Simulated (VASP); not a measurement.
Here is a VASP 6.6.1 calculation.

Contents of INCAR:

```
PREC = Accurate
ENCUT = 520
EDIFF = 1E-7
ISMEAR = 1
SIGMA = 0.1
LREAL = False
LASPH = True
NELM = 100
ALGO = Fast
ISIF = 2
LWAVE = False
LCHARG = False
LDIPOL = True
IDIPOL = 3
DIPOL = 0.5 0.5 0.459
GGA = PE
IVDW = 12
NBANDS = 70
```

Contents of KPOINTS:

```
Automatic mesh
0
Gamma
  10 10 1
```

The input POSCAR:

```
TaWC
1.0
    3.1646185137      0.0000000000      0.0000000000
    0.0000000000      3.1646185137      0.0000000000
    0.0000000000      0.0000000000     25.8578461265
Ta C W
4 4 4
Direct
    0.0000000000      0.0000000000      0.2320378879
    0.5000000000      0.5000000000      0.3164455232
    0.0000000000      0.0000000000      0.4028829533
    0.5000000000      0.5000000000      0.4909162286
    0.5000000000      0.5000000000      0.2320378879
    0.0000000000      0.0000000000      0.3145144978
    0.5000000000      0.5000000000      0.4034780054
    0.0000000000      0.0000000000      0.4861306941
    0.0000000000      0.0000000000      0.5680735063
    0.5000000000      0.5000000000      0.6252581972
    1.0000000000      0.0000000000      0.6905498935
    0.5000000000      0.5000000000      0.7445447954
```

Potentials or basis: VASP PAW PBE potentials, release 64 (Ta_pv, C, W_sv).

The run is started by

```console
$ cat potpaw_PBE.64/Ta_pv/POTCAR potpaw_PBE.64/C/POTCAR potpaw_PBE.64/W_sv/POTCAR > POTCAR
$ mpirun -np 1 vasp_std > vasp.out
```

(1) Estimate the dispersion energy per atom.

(2) Estimate the largest force.

(3) Estimate the band gap on the k mesh.

## Answers

(1) -0.445 eV.

(2) 1.886 eV/Å.

(3) none (metal or under the smearing width).

The PBE+D3(BJ) single point behind this (12 atoms in its input) took 17 min of wall time on one MPI rank of Intel Xeon 6975P-C (Granite Rapids). The host was shared with other jobs, which can slow a run.
